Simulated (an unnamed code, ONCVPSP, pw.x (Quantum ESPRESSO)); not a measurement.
Equation-of-state test of one ONCV potential (B)

ONCVPSP 4.0.1.1 (patched build) input, shortened (lines: element, Z, core and valence counts, functional; n l f; lmax; l rc ep ncon nbas qcut; lloc lpopt rc5 dvloc0; l nproj debl; icmod fcfact rcfact), PBE, scalar-relativistic:

```
  B 5.00    1    2        4      upf
    1    0    2.00
    2    0    2.00
    2    1    1.00
    2
    0    1.40    0.00    4    7    4.00
    1    3.85    0.00    4    8    3.80
    2    4.00    0.09    4    8    2.60
    0    5    1.40    0.00
    0    0    0.60
    1    2    1.30
    2    1    1.60
    3    5.75    1.25
```

Atomic tests: cutoffs needed: 21 Ha and 54 Ha (the cutoffs (Ha) at which the residual kinetic energy of the hardest occupied pseudo-wave falls to 1 and 0.1 mHa per electron); ghost test: no bound ghost flagged; no localised positive-energy state flagged; largest excitation error: +634 meV (all-electron minus pseudo) for 2s1 2p0, out of 4 test configurations.

Crystal test: fcc B in pw.x 7.5, no spin, 18³ k-points, Fermi–Dirac smearing 0.01 Ry, cutoffs 130/520 Ry. The reference is all-electron LAPW (unnamed code) with the same functional, mesh and smearing; V0 and B0 come from Birch–Murnaghan fits to the pressures at five volumes. Errors are pseudo minus all-electron; Δ is the rms difference of the E(V) curves that follow from these fits, minima aligned, over ±6 % about the mean V0. Mesh and smearing are coarse, so the numbers serve the comparison and aren't converged zero-temperature values; the lattice is a test structure that the element need not adopt.

```tsv
V (Å³/atom)	P all-electron (GPa)	P pseudo (GPa)
5.603	14.83	-274.85
5.751	6.76	-271.38
5.898	-0.40	-266.85
6.045	-6.74	-261.43
6.193	-12.37	-255.26
```

All-electron: a0 = 2.867 Å (V0 = 5.89 Å³/atom), B0 = 270.8 GPa.

Pseudopotential: converged, but broken (pressure over 100 GPa off). The pressure does not cross zero within the volumes sampled, so no fit is given. The largest radius (4.00 bohr) exceeds half the bond length (1.92 bohr), so the spheres overlap, which is one possible source of error among others. The pseudo pressure rises with volume over the whole range, a mechanical instability. A pressure error of this size marks a broken potential; the numbers have no physical meaning.

Question: At the middle volume, how do free energy and pressure move when the wave cutoff is lowered (ecutrho kept at four times it)?

Answer:

| cutoff (Ry) | shift of F (meV/atom) | shift of P (GPa) |
| --- | --- | --- |
| 58 | +20.2 | +0.03 |
| 78 | +17.2 | -0.41 |
| 104 | +4.3 | -0.58 |

The run at the middle volume (195 k-points, 6 iterations) took about 7.6 s on one core of a shared host (AMD EPYC 9R45 96-Core Processor, 96 threads, 376 GiB, load 24).
